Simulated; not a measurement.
Level of theory: DFT PBE, scalar-relativistic, plane waves, PAW. All cells share a 420 eV cutoff and Γ-centred k meshes spaced at most about 0.3 Å⁻¹ (about 0.25 or finer for metals, 2π included). No spin polarisation.

These are static total energies at zero pressure.

Question: Which of these relaxed structures of AlCl5 is the lowest in energy?
A.

```
CELL_PARAMETERS angstrom
3.39582 1.96058 3.26414
-3.39582 1.96058 3.26414
0.00000 -3.92116 3.26414
ATOMIC_POSITIONS crystal
Al 0.50000 0.50000 0.50000
Cl 0.50000 0.50000 0.00000
Cl 0.00000 0.50000 0.50000
Cl 0.50000 0.00000 0.50000
Cl 0.10058 0.10058 0.10058
Cl 0.89942 0.89942 0.89942
```

B.

```
CELL_PARAMETERS angstrom
5.40742 0.00000 0.00000
-2.70371 4.68297 0.00000
0.00000 0.00000 7.42605
ATOMIC_POSITIONS crystal
Al 0.00000 0.00000 0.00000
Cl 0.50000 0.00000 0.00000
Cl 0.00000 0.50000 0.00000
Cl 0.50000 0.50000 0.00000
Cl 0.33333 0.66667 0.50000
Cl 0.66667 0.33333 0.50000
```

C.

```
CELL_PARAMETERS angstrom
7.84456 0.00000 0.00000
0.00000 7.84456 0.00000
0.00000 0.00000 5.23891
ATOMIC_POSITIONS crystal
Al 0.00000 0.00000 0.50000
Cl 0.27703 0.00000 0.50000
Cl 0.72297 0.00000 0.50000
Cl 0.00000 0.27703 0.50000
Cl 0.00000 0.72297 0.50000
Cl 0.50000 0.50000 0.50000
```

Answer: A. The next of these, C, lies 36 meV/atom higher. Forms: A R-3m; C P4/mmm; B P6/mmm. Counting Cl atoms around Al (those within 1.25 times the shortest such distance or 1.15 times the sum of covalent radii; the shortest distance is added where it exceeds 1.18 times the sum of covalent radii): A has Al 6; C has Al 4; B has Al 6 from 2.7 Å. A holds Cl–Cl pairs (shortest 1.97 Å) (bonds between like non-metal atoms; other contacts aren't counted). All come from invented guesses. The lowest form computed isn't among them: it has space group P-62m (No. 189), 36.8 Å³/atom and lies 95 meV/atom below the best shown.

Weakly bound directions are ill-defined at this level, which has no dispersion term (P4/mmm, P6/mmm), and this can change margins and order among such cells. A magnetic state wasn't ruled out in cells without spin, among them R-3m, P4/mmm, P6/mmm. Cells relaxed within their symmetry can be saddle points. Some structure types and database cells were kept out of the candidates from the start, so a known form may be missing.
